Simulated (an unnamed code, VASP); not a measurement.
# Al26ZnN27 (Zn_Al): VASP beside the unnamed code, part 2 of 2

Wanted: the spread between two codes on one cell, functional and k mesh. Of the first pair: The cell is taken from a series of runs on this material, whose earlier steps may have relaxed, scaled, displaced or heated it; both programs get it as it stands.

VASP 6.6.1 and the unnamed code.

So far. Step 3 (VASP: single point, r2SCAN, pair 1): The run ends at a pressure of 3.86 GPa, with forces up to 0.12 eV/Å.

### Step 5. The unnamed code: relaxation, r2SCAN

Level of this step: the unnamed code beside VASP: Kohn-Sham DFT, plane waves, r2SCAN (unnamed code).

The two programs are compared at the cell with which this relaxation starts, whose forces are those of its first step.

The structure compared here is the start of the unnamed-code relaxation; VASP solves that cell, so the two are compared at the walk's first step.

Contents of input.yaml:

```yaml
crystal:
  lattice:
    - [0.0, 6.55418986, 6.55418986]
    - [6.55418986, 0.0, 6.55418986]
    - [6.55418986, 6.55418986, 0.0]
  atoms:
    - { symbol: Al, position: [0.0, 0.0, 0.0] }
    - { symbol: "N", position: [0.08333333, 0.08333333, 0.08333333] }
    - { symbol: Al, position: [0.0, 0.0, 0.33333333] }
    - { symbol: "N", position: [0.08333333, 0.08333333, 0.41666667] }
    - { symbol: Al, position: [0.0, 0.0, 0.66666667] }
    - { symbol: "N", position: [0.08333333, 0.08333333, 0.75] }
    - { symbol: Al, position: [0.0, 0.33333333, 0.0] }
    - { symbol: "N", position: [0.08333333, 0.41666667, 0.08333333] }
    - { symbol: Al, position: [0.0, 0.33333333, 0.33333333] }
    - { symbol: "N", position: [0.08333333, 0.41666667, 0.41666667] }
    - { symbol: Al, position: [0.0, 0.33333333, 0.66666667] }
    - { symbol: "N", position: [0.08333333, 0.41666667, 0.75] }
    - { symbol: Al, position: [0.0, 0.66666667, 0.0] }
    - { symbol: "N", position: [0.08333333, 0.75, 0.08333333] }
    - { symbol: Al, position: [0.0, 0.66666667, 0.33333333] }
    - { symbol: "N", position: [0.08333333, 0.75, 0.41666667] }
    - { symbol: Al, position: [0.0, 0.66666667, 0.66666667] }
    - { symbol: "N", position: [0.08333333, 0.75, 0.75] }
    - { symbol: Al, position: [0.33333333, 0.0, 0.0] }
    - { symbol: "N", position: [0.41666667, 0.08333333, 0.08333333] }
    - { symbol: Al, position: [0.33333333, 0.0, 0.33333333] }
    - { symbol: "N", position: [0.41666667, 0.08333333, 0.41666667] }
    - { symbol: Al, position: [0.33333333, 0.0, 0.66666667] }
    - { symbol: "N", position: [0.41666667, 0.08333333, 0.75] }
    - { symbol: Al, position: [0.33333333, 0.33333333, 0.0] }
    - { symbol: "N", position: [0.41666667, 0.41666667, 0.08333333] }
    - { symbol: Al, position: [0.33333333, 0.33333333, 0.33333333] }
    - { symbol: "N", position: [0.41666667, 0.41666667, 0.41666667] }
    - { symbol: Al, position: [0.33333333, 0.33333333, 0.66666667] }
    - { symbol: "N", position: [0.41666667, 0.41666667, 0.75] }
    - { symbol: Al, position: [0.33333333, 0.66666667, 0.0] }
    - { symbol: "N", position: [0.41666667, 0.75, 0.08333333] }
    - { symbol: Al, position: [0.33333333, 0.66666667, 0.33333333] }
    - { symbol: "N", position: [0.41666667, 0.75, 0.41666667] }
    - { symbol: Zn, position: [0.33333333, 0.66666667, 0.66666667] }
    - { symbol: "N", position: [0.41666667, 0.75, 0.75] }
    - { symbol: Al, position: [0.66666667, 0.0, 0.0] }
    - { symbol: "N", position: [0.75, 0.08333333, 0.08333333] }
    - { symbol: Al, position: [0.66666667, 0.0, 0.33333333] }
    - { symbol: "N", position: [0.75, 0.08333333, 0.41666667] }
    - { symbol: Al, position: [0.66666667, 0.0, 0.66666667] }
    - { symbol: "N", position: [0.75, 0.08333333, 0.75] }
    - { symbol: Al, position: [0.66666667, 0.33333333, 0.0] }
    - { symbol: "N", position: [0.75, 0.41666667, 0.08333333] }
    - { symbol: Al, position: [0.66666667, 0.33333333, 0.33333333] }
    - { symbol: "N", position: [0.75, 0.41666667, 0.41666667] }
    - { symbol: Al, position: [0.66666667, 0.33333333, 0.66666667] }
    - { symbol: "N", position: [0.75, 0.41666667, 0.75] }
    - { symbol: Al, position: [0.66666667, 0.66666667, 0.0] }
    - { symbol: "N", position: [0.75, 0.75, 0.08333333] }
    - { symbol: Al, position: [0.66666667, 0.66666667, 0.33333333] }
    - { symbol: "N", position: [0.75, 0.75, 0.41666667] }
    - { symbol: Al, position: [0.66666667, 0.66666667, 0.66666667] }
    - { symbol: "N", position: [0.75, 0.75, 0.75] }
  host:
    repeats: [3, 3, 3]
    atoms:
      - { symbol: Al, position: [0.0, 0.0, 0.0] }
      - { symbol: "N", position: [0.25, 0.25, 0.25] }
total_charge: 1
basis:
  ecutwfc: 500
  xc_grid: 2
hamiltonian:
  xc: r2scan
  pseudopotentials: { kind: paw, paw: { folder: soft_1 } }
kpoints:
  mp_grid: { grid: [1, 1, 1], shift: [0.25, 0.25, 0.25] }
magnetization:
  spin_polarized: true
  initial_magnetization: 2
  spin_locking: { lock_magnetization: hard }
scf:
  occupations: { method: fixed }
  max_iter: 100
output:
  forces: true
  charged_corrections:
    epsilon: 4.64
    static_epsilon: 8.51
    defect_position: [0.333333, 0.666667, 0.666667]
relax:
  f_tol: 0.02
  max_steps: 80
  random_displacement: { amplitude: 0.05, seed: 406 }
checkpoint:
  write: "../qp1_M2.relax.run"
  compress: false
  write_wavefunctions: true
  write_every: 100000
```

The run is started by

```console
> dft run input.yaml --threads 4 --pin off --max-ram 7536MiB --backend cpu --events-out ev --progress --plain --runs-dir out
```

Numbers of over 12 decimals in the logs are rounded to 6 here.

Output:

```text
Warning: This run holds its total moment fixed (magnetization.spin_locking.lock_magnetization: hard) and mixes its density by anderson or broyden (scf.mixing.algorithm, typed or taken by auto). Slabs with a fixed moment have converged under broyden above another state at the same moment, at the default mixing steps and at smaller ones, and under scf.lower_state_search: standard, light or off a state that such a mixer [...]
[...]
Crystal: 54 atoms, lattice volume = 563.102 Å³
[...]
- { symbol: N, position: [0.083586, 0.749520, 0.416101] }
[...]
- { symbol: Zn, position: [0.336505, 0.668716, 0.669368] }
[...]
- { symbol: Al, position: [0.672146, 0.333377, 0.663500] }
    - { symbol: N, position: [0.750573, 0.416605, 0.749728] }
    - { symbol: Al, position: [0.666663, 0.665341, -0.000784268] }
    - { symbol: N, position: [0.750058, 0.750178, 0.082671] }
    - { symbol: Al, position: [0.672200, 0.663431, 0.333429] }
    - { symbol: N, position: [0.750693, 0.749616, 0.416663] }
    - { symbol: Al, position: [0.668131, 0.666325, 0.666335] }
    - { symbol: N, position: [0.750093, 0.749968, 0.750091] }
```

Wall time 1.9 min (4 threads of Arm Neoverse V1, shared host); peak memory 1.9 GiB.

### Step 6. VASP: single point, r2SCAN, start cell, pair 2

The same cell, functional and mesh now go to VASP, with its own data sets.

Contents of INCAR:

```
SYSTEM = Al26ZnN27
PREC = Accurate
ENCUT = 580
EDIFF = 1E-06
NELM = 200
ISMEAR = 0
SIGMA = 0.01
LREAL = Auto
ALGO = Normal
METAGGA = R2SCAN
LASPH = .TRUE.
NELECT = 224
NBANDS = 152
ISPIN = 2
MAGMOM = -0 0 0 0 -0 -0 0 -0 -0 -0 0 0 0 -0 -0 0 -0 -0 -0 -0 -0 0 0 -0 0 0 0 0 0 0 0 0 0 0 0.34 0.1 0 0.03 0 0 0.34 0.03 0.34 0.07 -0 0 0.1 0 0 0 0.1 0 0.03 0.11
LORBIT = 11
LWAVE = .FALSE.
LCHARG = .FALSE.
ISIF = 2
ISYM = 0
NUPDOWN = 2
GGA_COMPAT = .FALSE.
LMIXTAU = .TRUE.
NCORE = 2
```

Contents of POSCAR:

```
Al26ZnN27
1.0
    0.0000000000      6.5541898631      6.5541898631
    6.5541898631      0.0000000000      6.5541898631
    6.5541898631      6.5541898631      0.0000000000
Al N Zn
26 27 1
Direct
    0.0004911362      0.9997084308      0.9945219774
    0.9942975408      0.0017806930      0.3325721478
    0.0002462547      0.0056753010      0.6657547449
    0.0030096016      0.3282136381      0.9978377953
    0.0051898863      0.3328850011      0.3341106293
    0.9969187649      0.3387767285      0.6683388934
    0.9956425583      0.6685580661      0.0052698351
    0.9981446220      0.6646567449      0.3399159235
    0.9944386719      0.6651757259      0.6698936240
    0.3368188969      0.0033973688      0.9988842252
    0.3308155615      0.0065460417      0.3306507815
    0.3328795085      0.0007844600      0.6611478444
    0.3324228540      0.3283343243      0.0056859049
    0.3352608859      0.3267377883      0.3358751495
    0.3371718010      0.3270221102      0.6673671486
    0.3321781251      0.6629720211      0.9984593824
    0.3331312558      0.6614622998      0.3331681788
    0.6700282707      0.9999495742      0.9937939698
    0.6725779375      0.0007540978      0.3295154009
    0.6623359394      0.9974055527      0.6680399243
    0.6647321166      0.3306523835      0.0065865501
    0.6724133863      0.3286209349      0.3317136130
    0.6634994699      0.3289662865      0.6710311407
    0.6694294172      0.6689379758      0.9934372515
    0.6722926238      0.6642913298      0.3289133432
    0.6605292325      0.6704106979      0.6692139062
    0.0899307180      0.0814208943      0.0811322240
    0.0883702658      0.0785139751      0.4143696714
    0.0779341933      0.0818040843      0.7523006814
    0.0813829796      0.4232070718      0.0817743323
    0.0865004694      0.4210724068      0.4130824033
    0.0896109988      0.4164301854      0.7464869957
    0.0793573288      0.7554831495      0.0802146430
    0.0869697113      0.7442417907      0.4199145978
    0.0892820489      0.7503826717      0.7456896431
    0.4171255422      0.0863632290      0.0862106548
    0.4182356717      0.0826218055      0.4110004526
    0.4116722366      0.0809892620      0.7530245695
    0.4158031819      0.4179431871      0.0778477601
    0.4191311295      0.4114149966      0.4212743387
    0.4176359790      0.4222071008      0.7483841028
    0.4154465398      0.7459397122      0.0823484689
    0.4136404432      0.7468692702      0.4165605600
    0.4187179586      0.7521365879      0.7524147306
    0.7551754837      0.0810003236      0.0852232712
    0.7530959742      0.0778860562      0.4149983532
    0.7484474210      0.0898603050      0.7481502066
    0.7453498605      0.4181611392      0.0887426993
    0.7529060957      0.4201732872      0.4163667146
    0.7469744701      0.4129519523      0.7558729002
    0.7526959248      0.7506723337      0.0769161423
    0.7446707529      0.7538102501      0.4147686528
    0.7560184559      0.7462065644      0.7472892306
    0.3338854299      0.6616484402      0.6655280959
```

Contents of KPOINTS:

```
Points of the shifted mesh
1
Reciprocal
 0.2500000000  0.2500000000  0.2500000000 1
```

PAW data sets: Al, N and Zn (PBE family, release 64).

The run is started by

```console
> mpirun -np 8 vasp_std
```

Output:

```text
[banner, memory and clock lines left out]
running    8 mpi-ranks, on    1 nodes
[...]
[... a notice as in an earlier step ...]

 LDA part: xc-table for (None), standard interpolation
 POSCAR, INCAR and KPOINTS ok, starting setup
[...]
entering main loop
       N       E                     dE             d eps       ncg     rms          rms(c)
DAV:   1     0.120599567949E+04    0.12060E+04   -0.11115E+05   608   0.154E+03
DAV:   2    -0.445883375122E+03   -0.16519E+04   -0.15372E+04   728   0.339E+02
DAV:   3    -0.629994978136E+03   -0.18411E+03   -0.18108E+03   704   0.126E+02
DAV:   4    -0.635580158851E+03   -0.55852E+01   -0.55628E+01   704   0.248E+01
DAV:   5    -0.635702476998E+03   -0.12232E+00   -0.12220E+00   728   0.360E+00BRMIX: very serious problems
 the old and the new charge density differ
 old charge density:   225.00000 new  224.00000
    0.494E+01
DAV:   6    -0.532474849985E+03    0.10323E+03   -0.25547E+02   864   0.110E+02    0.313E+01
DAV:   7    -0.513484048682E+03    0.18991E+02   -0.56580E+01   856   0.434E+01    0.147E+01
DAV:   8    -0.514971690342E+03   -0.14876E+01   -0.76580E+00   776   0.102E+01    0.836E+00
DAV:   9    -0.516280346460E+03   -0.13087E+01   -0.20802E+00   840   0.133E+01    0.425E+00
[...]
DAV:  19    -0.516937063572E+03    0.58971E-05   -0.36742E-06   584   0.135E-02    0.357E-03
DAV:  20    -0.516937068870E+03   -0.52976E-05   -0.28781E-06   504   0.725E-03    0.274E-03
DAV:  21    -0.516937069242E+03   -0.37197E-06   -0.43186E-07   400   0.326E-03
   1 F= -.51693707E+03 E0= -.51693707E+03  d E =-.466967E-13  mag=     2.0000
```

OUTCAR, selected parts (step 6):

```text
  FREE ENERGIE OF THE ION-ELECTRON SYSTEM (eV)
  ---------------------------------------------------
  free  energy   TOTEN  =      -516.9370692420 eV

  energy  without entropy=     -516.9370692420  energy(sigma->0) =     -516.93706924

 magnetization (x)
# of ion       s       p       d       tot
------------------------------------------
    1       -0.000  -0.000   0.000  -0.000
    2       -0.000  -0.000   0.000  -0.000
    3       -0.002   0.000   0.000  -0.002
    4       -0.000  -0.000   0.000  -0.000
    5       -0.001   0.001   0.000   0.000
    6       -0.000   0.001   0.000   0.000
    7       -0.002   0.001   0.000  -0.001
    8       -0.000   0.001   0.000   0.000
    9       -0.002  -0.003   0.000  -0.004
   10       -0.000  -0.001   0.000  -0.001
   11       -0.002  -0.000   0.000  -0.002
   12       -0.001   0.002   0.000   0.001
   13       -0.002   0.001   0.000  -0.001
[...]
--------------------------------------------------
tot          0.010   1.379   0.190   1.579
```

The run ends at a pressure of -1.02 GPa, with forces up to 3.8 eV/Å.

### Step 7. Comparison

What differs besides the data sets and the points named for the pairs above, as far as they apply: VASP starts from the moments at which the unnamed code ended; fixed occupations in the unnamed code, narrow Gaussian smearing in VASP. Total energies have different zeros and are not compared.

Forces on 7 of the 54 atoms, those with the largest forces and the largest differences (eV/Å; atoms numbered as in POSCAR):

```csv
atom,"unnamed code x, y, z","VASP x, y, z"
Al2,"-1.243, 1.276, 0.576","-1.243, 1.284, 0.585"
Al9,"-1.202, 0.830, 1.404","-1.214, 0.838, 1.410"
Al23,"0.554, -0.446, 2.355","0.553, -0.459, 2.361"
N35,"1.546, -1.631, -1.949","1.643, -1.726, -2.041"
N41,"-1.910, 1.310, -2.782","-2.022, 1.413, -2.899"
N43,"-1.132, -1.030, 1.748","-1.210, -1.111, 1.832"
Zn54,"1.184, 0.403, 1.496","1.262, 0.445, 1.593"
```

The forces differ by 26 meV/Å r.m.s., which is 3.1 % of the r.m.s. force of 0.821 eV/Å (both taken over all components). Moments aren't recorded for both runs of this pair, so they may hold unlike magnetic states. The cell carries a charge of +1 e against a uniform background, so its pressure also hangs on how the neutralising background is counted, and in a defect's cell a gap may be the spacing between its levels.

### Step 8. The unnamed code: relaxation, r2SCAN

This run makes the geometry at which the two programs are then compared.

The structure compared here is the end of the unnamed-code relaxation.

This is the run of step 5 again, met here at its other cell.

### Step 9. VASP: single point, r2SCAN, relaxed atoms in a fixed cell, pair 3

The same cell, functional and mesh now go to VASP, with its own data sets.

INCAR is that of step 6.

Contents of POSCAR:

```
Al26ZnN27
1.0
    0.0000000000      6.5541898600      6.5541898600
    6.5541898600      0.0000000000      6.5541898600
    6.5541898600      6.5541898600      0.0000000000
Al N Zn
26 27 1
Direct
    0.0003645985      0.9996636909      0.9998506224
    0.0000409724      0.9993653904      0.3325104624
    0.0009638085      0.0045604353      0.6635098778
    0.9999820294      0.3324395262      0.9995141338
    0.0004521266      0.3329256318      0.3329229801
    0.0004481729      0.3328282120      0.6659969559
    0.0008895409      0.6634528244      0.0047015338
    0.0004353760      0.6659857791      0.3328666680
    0.9980843892      0.6639924147      0.6640743383
    0.3328918974      0.9990837197      0.9992257369
    0.3309358358      0.0046417519      0.3334771473
    0.3338765563      0.0005213152      0.6663716108
    0.3309922921      0.3333468176      0.0046887978
    0.3334739296      0.3329227128      0.3328658659
    0.3315782160      0.3304576579      0.6641262175
    0.3338441069      0.6663182525      0.0005794024
    0.3315252913      0.6639939442      0.3306381524
    0.6677440832      0.0001143320      0.0003360822
    0.6672818507      0.9996974605      0.3328736502
    0.6666873073      0.9990723415      0.6654541061
    0.6672730877      0.3327631057      0.9998089878
    0.6669517521      0.3324222940      0.3325346725
    0.6721460472      0.3333767906      0.6634996057
    0.6666626752      0.6653407404      0.9992157316
    0.6722004344      0.6634310294      0.3334294530
    0.6681313046      0.6663253174      0.6663350407
    0.0840699117      0.0829767344      0.0831349046
    0.0836403289      0.0833130528      0.4161897634
    0.0841720874      0.0830091998      0.7497509532
    0.0836676545      0.4161109249      0.0833985084
    0.0837527852      0.4162559585      0.4162934806
    0.0835661984      0.4160205693      0.7495798496
    0.0842013547      0.7495889449      0.0831625222
    0.0835855772      0.7495196402      0.4161008690
    0.0672767296      0.7539409573      0.7540542689
    0.4177638067      0.0824655386      0.0826619138
    0.4172061730      0.0830917597      0.4166474597
    0.4175063149      0.0825312628      0.7500836760
    0.4171897333      0.4166148563      0.0831412342
    0.4170376294      0.4160529164      0.4160780390
    0.4214550155      0.3997653077      0.7540040988
    0.4174973190      0.7499734074      0.0827113685
    0.4215574623      0.7540305023      0.3996865661
    0.4210986740      0.7535941698      0.7535580120
    0.7507013350      0.0830354992      0.0831924803
    0.7506184678      0.0830127642      0.4165737694
    0.7500748170      0.0824523779      0.7503789314
    0.7505896404      0.4165045380      0.0831080544
    0.7508559206      0.4160992062      0.4161661335
    0.7505728102      0.4166050029      0.7497277156
    0.7500581284      0.7501784708      0.0826714242
    0.7506925474      0.7496163811      0.4166625545
    0.7500926950      0.7499684632      0.7500914455
    0.3365049248      0.6687156256      0.6693684225
```

KPOINTS is that of step 6.

The run is started by

```console
> mpirun -np 8 vasp_std
```

Output:

```text
[... set-up lines as in an earlier step ...]
 entering main loop
       N       E                     dE             d eps       ncg     rms          rms(c)
DAV:   1     0.120070418931E+04    0.12007E+04   -0.11119E+05   608   0.154E+03
DAV:   2    -0.445179833340E+03   -0.16459E+04   -0.15289E+04   720   0.338E+02
DAV:   3    -0.631357509871E+03   -0.18618E+03   -0.18290E+03   704   0.126E+02
DAV:   4    -0.637061223198E+03   -0.57037E+01   -0.56786E+01   704   0.244E+01
DAV:   5    -0.637188556361E+03   -0.12733E+00   -0.12723E+00   744   0.366E+00BRMIX: very serious problems
 the old and the new charge density differ
 old charge density:   225.00000 new  224.00000
    0.487E+01
DAV:   6    -0.534809709487E+03    0.10238E+03   -0.26775E+02   864   0.977E+01    0.301E+01
DAV:   7    -0.515593165672E+03    0.19217E+02   -0.55109E+01   784   0.402E+01    0.146E+01
DAV:   8    -0.516479174319E+03   -0.88601E+00   -0.71445E+00   816   0.109E+01    0.839E+00
DAV:   9    -0.518381575210E+03   -0.19024E+01   -0.21592E+00   792   0.838E+00    0.387E+00
[...]
DAV:  18    -0.518985016323E+03   -0.20923E-04   -0.16453E-05   824   0.169E-02    0.428E-03
DAV:  19    -0.518985017658E+03   -0.13349E-05   -0.21760E-06   480   0.520E-03    0.239E-03
DAV:  20    -0.518985017761E+03   -0.10393E-06   -0.74931E-07   400   0.262E-03
   1 F= -.51898502E+03 E0= -.51898502E+03  d E =-.105917E-13  mag=     2.0000
```

From OUTCAR (step 9):

```text
  FREE ENERGIE OF THE ION-ELECTRON SYSTEM (eV)
  ---------------------------------------------------
  free  energy   TOTEN  =      -518.9850177614 eV

  energy  without entropy=     -518.9850177614  energy(sigma->0) =     -518.98501776

 magnetization (x)
# of ion       s       p       d       tot
------------------------------------------
    1       -0.000   0.000   0.000  -0.000
    2       -0.000   0.000   0.000   0.000
    3       -0.003  -0.001   0.000  -0.004
    4       -0.000   0.000   0.000  -0.000
    5       -0.000  -0.000   0.000  -0.001
    6       -0.000  -0.000   0.000  -0.000
    7       -0.003  -0.001   0.000  -0.004
    8       -0.000  -0.000   0.000  -0.000
    9       -0.002  -0.003   0.000  -0.005
   10       -0.001  -0.001   0.000  -0.002
   11       -0.003  -0.001   0.000  -0.004
   12       -0.000   0.002   0.000   0.002
   13       -0.003  -0.001   0.000  -0.004
[...]
--------------------------------------------------
tot          0.002   1.419   0.107   1.528
```

The run ends at a pressure of -1.50 GPa, with forces up to 0.093 eV/Å.

### Step 10. Side by side

What differs besides the data sets and the points named for the pairs above, as far as they apply: site moments are counted in spheres of each program's own size. Total energies have different zeros and are not compared.

Compared:

```csv
quantity,unnamed code,VASP,difference
"total moment, fixed by the input (μB)",2.00,2.00,0.00
moment on N43 (μB),0.34,0.33,+0.02
moment on N35 (μB),0.34,0.33,+0.02
moment on N41 (μB),0.34,0.32,+0.02
moment on Zn54 (μB),0.11,0.14,-0.03
moment on N36 (μB),0.10,0.10,+0.01
moment on N51 (μB),0.10,0.10,+0.01
moment on N47 (μB),0.10,0.10,+0.01
moment on N44 (μB),0.07,0.07,0.00
```

The largest component of a force difference here is 50 meV/Å. The cell carries a charge of +1 e against a uniform background, so its pressure also hangs on how the neutralising background is counted, and in a defect's cell a gap may be the spacing between its levels.

### Step 11. What came out

```yaml
r_m_s_force_difference_single_point_r2scan_pair_1: 7.6 meV/Å
r_m_s_force_difference_single_point_r2scan_start_cell_pair_2: 3.1 % of the r.m.s. force
difference_in_moment_on_zn54_single_point_r2scan_relaxed_atoms_in_a_fixed_cell_pair_3: -0.031 μB
r_m_s_force_difference_single_point_r2scan_relaxed_atoms_in_a_fixed_cell_pair_3: 10 meV/Å
```

In words: The r.m.s. force difference is 3.1 % of the r.m.s. force (single point, r2SCAN, start cell, pair 2), at about the 3 % picked in this series as the mark of a large difference. What causes the difference of the single point, r2SCAN, start cell, pair 2 pair stays open here. Such differences can come from data sets, numerical settings and the points named under the comparisons, not from the functional's error against experiment.

[Lines on the potential files, build, host, timing and source positions are cut from VASP's logs without a mark.]

[Logs are printed without paths, hosts, clocks, repeated set-up lines and the standing remarks that a program may print on its own settings, such as how far it seeks lower states.]

[Hosts, paths, dates, database ids (printed as entryN), source tags and the programs' standing remarks are cut or masked in the printed files.]

[VASP runs that did not converge can be left out without a line of their own.]
